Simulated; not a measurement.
The elements of this relaxed trial crystal are hidden behind letters.

```
lattice vectors (Å)
   4.4319    0.0000    0.0000
  -2.2159    3.8381    0.0000
   0.0000    0.0000   14.6492
fractional positions
X 0.3333 0.6667 0.5002
X 0.6667 0.3333 0.2572
X 0.6667 0.3333 0.7425
Z 0.3333 0.6667 0.0034
Q 0.3333 0.6667 0.1978
Q 0.3333 0.6667 0.6834
Q 0.6667 0.3333 0.4404
Q 0.6667 0.3333 0.9251
```

All numbers below come from DFT PBE, scalar-relativistic, plane waves, PAW. The final run on the 8-atom cell used 420 eV, a Γ-centred 6×6×2 mesh, 0.02 eV smearing and no spin polarisation.

- Space group: P3m1 (No. 156)
- Conventional cell: a = 4.432 Å, c = 14.649 Å
- Volume per atom: 31.15 Å³
- Density: 5.46 g/cm³
- Formation energy: −0.446 eV/atom
- Gap on the 6×6×2 mesh of the 8-atom cell: 0.77 eV

Energies are uncorrected and count from the elements' standard states at the same level.

Problem. X is a d-block element of period 4, Z is a d-block element of period 5 and Q is a p-block element of period 5. Which elements are they?

Solution. X = Zn, Z = Cd, Q = Te, so the formula is Zn3CdTe4. Density times volume gives a mean mass of 5.46 × 31.15/1.6605 = 102.4 u per atom, and this set has 102.4 u. Among the elements that the hints allow, noble gases aside, only these give it. Zn on its first site has 4 Te at 2.68–2.70 Å; around Cd lie 4 Te at 2.80–2.85 Å; Te on its first site has 3 Zn at 2.70 Å and 1 Cd at 2.85 Å; 5 more sites not described.

These runs have no spin–orbit coupling, which can matter for Te. Kohn–Sham gaps at this level usually fall short of measured ones. The missing spin–orbit coupling can work the other way here. A structure relaxed within its symmetry needn't be a true minimum. Another cell of Zn3CdTe4 relaxed alike, in Pmm2, lies 13 meV/atom lower, so this cell isn't the stable form at this level.

Wall-clock times with 8 atoms in the input, where recorded: PBE single point, 8.8 s; PBE cell relaxation (3 runs), 65 s to 3.6 min each. They ran on one thread of Intel Xeon 6975P-C (Granite Rapids). Launch command: `dft run input.yaml --threads 1 --pin off --max-ram 2560MiB --backend cpu --events-out ev --progress --plain --runs-dir out`. Each time covers all that its run computed. The hosts were shared, so the times are rough. The program was a development build.
